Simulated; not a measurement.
## Calculated electric field gradients for FePO₄

The cell is a measured structure from the Crystallography Open Database (COD), ions relaxed with PBE at fixed cell.

```cif
data_FePO4
_symmetry_space_group_name_H-M 'P3_121'
_symmetry_Int_Tables_number 152
_cell_length_a 5.0270
_cell_length_b 5.0270
_cell_length_c 11.2340
_cell_angle_alpha 90.000
_cell_angle_beta 90.000
_cell_angle_gamma 120.000
loop_
_atom_site_label
_atom_site_type_symbol
_atom_site_symmetry_multiplicity
_atom_site_Wyckoff_symbol
_atom_site_fract_x
_atom_site_fract_y
_atom_site_fract_z
Fe Fe 3 a 0.4529 0.0000 0.3333
P P 3 b 0.4512 0.0000 0.8333
O7 O 6 c 0.4134 0.3243 0.3934
O13 O 6 c 0.4053 0.2699 0.8716
```

One atom of each set is listed.

Computed with an electronic-structure code: DFT, LDA, plane waves and PAW, scalar-relativistic, collinear spin, 420 eV cutoff, Γ-centred 6×6×2 k-points, Fermi–Dirac smearing 0.02 eV. Start moments as typed (μB): 5 on each Fe, none on the rest. The program fits them to the shells of the files, so those used differ somewhat.

V_zz is the principal component of the electric field gradient with the largest magnitude, η = (V_xx − V_yy)/V_zz and C_Q = eQV_zz/h.

17O: I = 5/2, Q = -25.58 mb. Quadrupole moments are those of Pyykkö's year-2017 table.

(1) Give the quadrupolar parameters of the distinct sites.

## Answers

(1) 

```
site  atoms                                first shell  V_zz (10²¹ V/m²)     η  C_Q (MHz)
  Fe      3                         4 O at 1.86–1.88 Å              2.56  0.22          –
   P      3                              4 O at 1.55 Å             -0.35  0.02          –
  O7      6  1 P at 1.55 Å, 1 Fe at 1.86 Å, angle 136°              9.12  0.22      -5.64
 O13      6  1 P at 1.55 Å, 1 Fe at 1.88 Å, angle 134°              9.03  0.22      -5.59
```

At O7 and O13 V_zz points along the shorter of its two bonds, to P (within 12°) in each case.

Fe, P have no stable isotope with a ground-state quadrupole moment in the table, so no C_Q is given.

At this cell the LDA pressure is -6 GPa, so with LDA the cell would shrink if it were relaxed. The largest force is 0.5 eV/Å, so the atoms aren't at the calculated equilibrium and relaxing them would move these values. Runs of this kind can end above the lowest electronic state. The program didn't check the stability of this electronic state in full, so a lower one may lie near. Measured FePO4 orders antiferromagnetically, but in this run all moments are parallel, as the start or the cell imposes: fields and spin densities carried over to other atoms belong to this order alone, and gaps, moments and gradients can differ too.

The run took 16 s of wall time (60 s of CPU time) and 1.1 GiB at its peak, on 4 threads of Intel Xeon 6975P-C (Granite Rapids) (x86_64; 16 cores open to the job, memory cap 10.0 GiB, no GPU), a shared host with a load of 0.4 a core.
